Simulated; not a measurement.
Theory: DFT PBE, scalar-relativistic, plane waves, PAW. Settings: cutoff 420 eV, Γ-centred meshes spaced at most about 0.3 Å⁻¹, and about 0.25 Å⁻¹ or finer for metals (2π included), Gaussian smearing. No spin polarisation.

These are static total energies at zero pressure.

Two forms of Pt2F were relaxed alike.

1.

```yaml
crystal:
  lattice:
    - [4.42779, 0.00000, 0.00000]
    - [-2.21390, 3.83458, 0.00000]
    - [0.00000, 0.00000, 2.63805]
  atoms:
    - { symbol: Pt, position: [0.33333, 0.66667, 0.50000] }
    - { symbol: Pt, position: [0.66667, 0.33333, 0.50000] }
    - { symbol: F, position: [0.00000, 0.00000, 0.00000] }
```

2.

```yaml
crystal:
  lattice:
    - [0.00000, 2.85245, 2.85245]
    - [2.85245, 0.00000, 2.85245]
    - [2.85245, 2.85245, 0.00000]
  atoms:
    - { symbol: Pt, position: [0.25000, 0.25000, 0.25000] }
    - { symbol: Pt, position: [0.75000, 0.75000, 0.75000] }
    - { symbol: F, position: [0.00000, 0.00000, 0.00000] }
```

Problem. Which is lower in energy, and by how much?

Solution. Cell 1 is lower, by 0.56 eV/atom. Cell 1 has space group P6/mmm (No. 191), 14.9 Å³/atom and no gap on its mesh; cell 2 has the anti-fluorite type, space group Fm-3m (No. 225), 15.5 Å³/atom and no gap. Counting F atoms around Pt (those within 1.25 times the shortest such distance or 1.15 times the sum of covalent radii; the shortest distance is added where it is long for a bond), cell 1 has Pt 6 from 2.9 Å and cell 2 has Pt 4 from 2.5 Å. The denser one is the lower, and pressure would at first widen the difference. Even the lower one lies +0.16 eV/atom against the reference forms of the elements (uncorrected), so neither is stable at this level. In cell 1, Pt has 5 Pt at 2.56–2.64 Å and 6 F at 2.88 Å; F is surrounded by 2 F at 2.64 Å and 12 Pt at 2.88 Å (long contacts). In cell 2, Pt has 4 F at 2.47 Å and 6 Pt at 2.85 Å; around F lie 8 Pt at 2.47 Å. Both come from invented guesses.

These runs have no spin–orbit coupling, which can matter for Pt. In P6/mmm, Fm-3m an odd number of electrons in the primitive cell allows no gap without spin; a larger cell or a magnetic state could open one. A magnetic state wasn't ruled out in cells without spin, among them P6/mmm, Fm-3m. Cells relaxed within their symmetry can be saddle points.
